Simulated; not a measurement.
# Strain and the gap of CCl (chair-type functionalised monolayer)

CCl as a chair-type functionalised monolayer, relaxed with r2SCAN in a PAW code. In-plane lattice: a = 2.905 Å, b = 2.905 Å, γ = 120.0°; thickness between the outer nuclei 4.00 Å. C is surrounded by 1 Cl at 1.74 Å and 3 C at 1.75 Å; Cl is surrounded by 1 C at 1.74 Å.

The axes x, y and z are those of this cell:
```yaml
crystal:
  lattice:
    - [2.90510, 0.00000, 0.00000]
    - [-1.45255, 2.51589, 0.00000]
    - [0.00000, 0.00000, 31.71373]
  atoms:
    - { symbol: C, position: [0.33333, 0.66667, 0.32337] }
    - { symbol: C, position: [0.66667, 0.33333, 0.30727] }
    - { symbol: Cl, position: [0.33333, 0.66667, 0.37837] }
    - { symbol: Cl, position: [0.66667, 0.33333, 0.25228] }
```
Two periodic directions, a and b.

Unstrained: The PBE gap is direct at Γ: 1.554 eV. With r2SCAN the gap is 1.767 eV and direct, at Γ. With HSE06 the gap is 2.816 eV and direct, at Γ. Meshes: PBE 12×12×1, r2SCAN 12×12×1, HSE06 9×9×1. Strains are changes of length per length. After each strain the atoms were relaxed again with r2SCAN within the symmetry that the strain leaves, so tilts or polar shifts that break it weren't tested; points keep the names that they have in the unstrained zone. Values at 0 K without nuclear motion; spin polarisation is off, and the phase may be a hypothetical one.

Changes of the least gap in eV (an overlap counts as a negative gap):

| strain | area change (%) | space group | PBE | r2SCAN | HSE06 | energy rise, r2SCAN (meV/atom) |
| --- | --- | --- | --- | --- | --- | --- |
| in-plane biaxial -1.0 % | -2.0 | – | -0.097 | +0.049 | -0.110 | 2.9 |
| in-plane biaxial +4.0 % | +8.2 | – | -0.555 | -0.669 | -0.679 | 36.4 |
| in-plane biaxial -1.5 % | -3.0 | – | -0.198 | -0.029 | -0.216 | 6.5 |

In-plane biaxial -1.0 %. HSE06: the gap goes from 2.816 to 2.706 eV (-0.110 eV). Stress change with r2SCAN, compression positive: xx +2.50, yy +2.50 N/m. For HSE06, dE_g/d ln A = 5.5 eV over this step.

In-plane biaxial +4.0 %. HSE06: the gap goes from 2.816 to 2.137 eV (-0.679 eV). Stress change with r2SCAN, compression positive: xx -7.17, yy -7.17 N/m. For HSE06, dE_g/d ln A = -8.7 eV over this step.

In-plane biaxial -1.5 %. HSE06: the gap goes from 2.816 to 2.600 eV (-0.216 eV). Stress change with r2SCAN, compression positive: xx +3.88, yy +3.88 N/m. For HSE06, dE_g/d ln A = 7.1 eV over this step.

The meshes of the hybrids are coarse, so their gaps aren't converged to the digits shown.

Wall-clock times with 4 atoms in the input: PBE single point (4 runs), 1.1 to 1.3 s each; r2SCAN single point (4 runs), 2.6 to 2.8 s each; HSE06 single point (4 runs), 42 to 51 s each. They ran on 4 threads of Intel Xeon 6975P-C (Granite Rapids). Launch command: `dft run input.yaml --threads 4 --pin off --max-ram 5529MiB --backend cpu --events-out ev --progress --plain --runs-dir out`. This isn't a like-for-like benchmark. The hosts were shared, and the program was a development build.
